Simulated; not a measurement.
YbS under several functionals and dispersion corrections (calculated)

Starting cell:

```
Yb S
1.0
     0.00000    2.83850    2.83850
     2.83850    0.00000    2.83850
     2.83850    2.83850    0.00000
Yb S
1 1
Direct
  0.50000 0.50000 0.50000
  0.00000 0.00000 0.00000
```

Plane waves and PAW, scalar-relativistic (no spin–orbit coupling), 8×8×8 k-mesh. No spin polarisation. In the setting of the table the starting cell (space group Fm-3m) has 4.014 × 4.014 × 4.014 Å, angles 60.0 / 60.0 / 60.0°. Each functional was followed to zero pressure by scaling the cell, shape and atoms held, then fitted over four more volumes within ±4 % of it.

Problem. What cell, stiffness and gap does each give?

Solution. 
```tsv
functional	V0 (Å³/atom)	cell	B0 (GPa)	B′ from the pressures	gap on the mesh	cutoff (eV)
RPBE	22.80	4.009 × 4.009 × 4.009 Å, angles 60.0 / 60.0 / 60.0°	53	4.6	zero (metallic on this mesh)	420
PBEsol + D3(BJ)	19.47	3.805 × 3.805 × 3.805 Å, angles 60.0 / 60.0 / 60.0°	80	4.4	zero (metallic on this mesh)	420
r2SCAN + D3(BJ)-ATM	21.12	3.909 × 3.909 × 3.909 Å, angles 60.0 / 60.0 / 60.0°	71	4.3	zero (metallic on this mesh)	500
PBEsol	20.41	3.863 × 3.863 × 3.863 Å, angles 60.0 / 60.0 / 60.0°	72	4.4	zero (metallic on this mesh)	420
r2SCAN + rVV10	21.07	3.906 × 3.906 × 3.906 Å, angles 60.0 / 60.0 / 60.0°	71	4.3	zero (metallic on this mesh)	500
```

The volumes span 17.1 %, from PBEsol + D3(BJ) to RPBE, and the stiffness falls as the cell grows. The zeros are band overlaps of 0.12 to 0.22 eV, small enough to be the functionals' gap error. Adding D3(BJ) to PBEsol pulls the cell in by 4.6 %.

Caveats: without a Hubbard U or exact exchange f levels lie too near the Fermi level, so a zero gap can be false.

Points behind the fit for r2SCAN + rVV10:

| V (Å³/atom) | E − Emin (meV/atom) | P (GPa) |
| --- | --- | --- |
| 20.223 | 8.12 | 3.20 |
| 20.644 | 1.97 | 1.52 |
| 21.065 | 0.00 | 0.01 |
| 21.487 | 1.80 | -1.34 |
| 21.908 | 6.98 | -2.57 |

All five functionals make YbS a semimetal, whereas the real compound is a semiconductor at ambient pressure, with a filled 4f shell on Yb²⁺ below an empty, mainly 5d conduction band. The likely cause is that these functionals bind the compact 4f shell too weakly relative to 5d. Spin–orbit coupling would not by itself cure this, since it pushes the upper 4f sublevels towards the conduction band.

The softening with volume is what an ionic rocksalt lattice should show: longer Yb–S contacts weaken both the Coulomb attraction and the steep closed-shell repulsion that sets the curvature. Volume is not the whole story, however, as PBEsol and the two r2SCAN variants have almost the same stiffness despite their different cells. Spurious 4f–5d mixing may also contract the lattice, so RPBE's closeness to the starting cell could partly reflect compensating errors. The near agreement of the two r2SCAN variants shows little sensitivity to the choice of dispersion scheme, but not how much dispersion itself contributes.

Run times: 30 of the runs behind this (inputs of 2 atoms) took 0.57 to 2 s of wall time each (median 0.66 s), on 4 threads of Arm Neoverse V2. Among them: PBEsol single point (6 runs), 0.58 to 0.59 s each; RPBE single point (6 runs), 0.61 to 0.67 s each. Launch command: `dft run input.yaml --threads 4 --pin off --max-ram 6144MiB --backend cpu --events-out ev --progress --plain --runs-dir out`. Each time covers all that its run computed. The hosts were shared, so the times are rough. The program was a development build.
